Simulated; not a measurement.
**CaCuNiS2, a cell with a point defect**

```
Ni Cu Ca S
1.0
     1.93194    3.41675   -0.04346
    -1.94124    3.42211   -0.07208
     0.04739   -0.11044    6.55994
Ni Cu Ca S
1 1 1 2
Direct
  0.36102 0.29358 0.35121
  0.72613 0.61384 0.65664
  0.99428 0.02891 0.03363
  0.29935 0.36652 0.74195
  0.65248 0.67618 0.26611
```

Level: PBE, with U_eff = 3.1 eV on Cu d, U_eff = 1.27 eV on Ni d (all-electron-ortho-atomic projectors), spin-orbit coupling; 420 eV; 5×5×3 (shifted by 0, 0.5, 0.5 steps) mesh; fermi-dirac occupations (width 0.0168 eV); the program, fixed geometry.

Magnetic state (reached from a saved solution, and it need not be the lowest): Ni1 along (0.63, 0.76, 0.14).

Task: Metal or insulator?

Result: It is a metal, with about 2.7 states/eV a cell as the mean within 0.25 eV of the Fermi level, mostly Ni d (61 %) and S p (26 %).

Task: Is the cell too large or too small?

Result: The pressure is 2.6 GPa (compression positive), so with the atoms held at these fractions the cell would first expand; the forces are large, so a full relaxation may end otherwise. The principal stresses -3.8, 2.6, 9.2 GPa differ, so its shape would change too.

Task: Where is the largest force?

Result: The largest is on S4: 2.89 eV/Å, components (2.39, 1.50, 0.64). It makes 176° with the line to a nearest neighbour, Cu2 at 2.01 Å, pointing away from it.

Task: Give the spin moments.

Result: Ni1 0.71 μB of spin moment in small spheres round the atoms, which read low; net size 0.94 μB a cell.

Origin: a cell with a point defect, so it need not be a known compound. Caveats: another magnetic order, which this cell may not hold, can open a gap; the k mesh is coarse if the cell is a metal; atoms or cell far from equilibrium; the SCF threshold is loose for a stress.

Time and hardware: the run behind this (5 atoms in its input) took 5.7 min of wall time on 2 threads (processor not recorded). The program was a development build.
